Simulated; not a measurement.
CrF2:

```
Cr F
1.0
     2.67945    1.64417    3.78231
     2.67945   -1.64417    3.78231
     5.36418    0.00000    0.00000
Cr F
2 4
Direct
  0.00000 0.00000 0.00000
  0.50000 0.50000 0.50000
  0.14445 0.14445 0.54345
  0.64445 0.64445 0.04345
  0.35555 0.35555 0.95655
  0.85555 0.85555 0.45655
```

The cell comes from a database or a generator and needn't be the stable form of this composition.

The cell isn't the ideal one: another cell of the same crystal, with 6 atoms.

Base run:

| Property | Result |
| --- | --- |
| Program | unnamed code |
| Functional | PBEsol |
| Potentials or basis | built-in PAW |
| Cutoff | 420 eV |
| Density cutoff | 1680 eV |
| k mesh | 6 × 6 × 4 |
| Occupations | gaussian, width 0.05 eV |
| Spin | collinear spin, antiferromagnetic start |
| Starting moments | [3.0, -3.0, 0.0, 0.0, 0.0, 0.0] μB |
| Hubbard terms | Cr d U = 2 eV |

Its results: band gap on the k mesh 0.90 eV; pressure 2.6 GPa; net moment 0.00 μB per cell; site moments Cr +3.11, -3.11; F -0.02, +0.02 μB; largest force 1.456 eV/Å.

Problem. The run is repeated on the same cell with these changes: functional from PBEsol to PBE. What comes out?

Solution. Band gap on the k mesh 1.07 eV; pressure 8.6 GPa; net moment 0.00 μB per cell; site moments Cr +3.12, -3.12; F -0.02, +0.02 μB; largest force 1.346 eV/Å.

PBE binds less tightly than PBEsol, so the same cell stands under more pressure.

Caveats: the magnetic or orbital state may not be the lowest; forces of over 1 eV/Å show positions far from the minimum, so gaps and moduli don't describe the material at rest; the PAW data sets come from PBE, with cores solved anew for the run's functional, which leaves a small shift of forces and pressure (some runs).

A k mesh can miss the band edges.

Not every run made on this cell is shown here.

Wall-clock times with 6 atoms in the input: PBEsol+U single point, 6.2 s; PBE+U single point, 7.1 s. They ran on 2 threads of Arm Neoverse V2. Launch command: `dft run input.yaml --threads 2 --pin off --max-ram 5632MiB --backend cpu --events-out ev --progress --plain --runs-dir out`. This isn't a like-for-like benchmark. The hosts were shared with other jobs. The program was a development build.
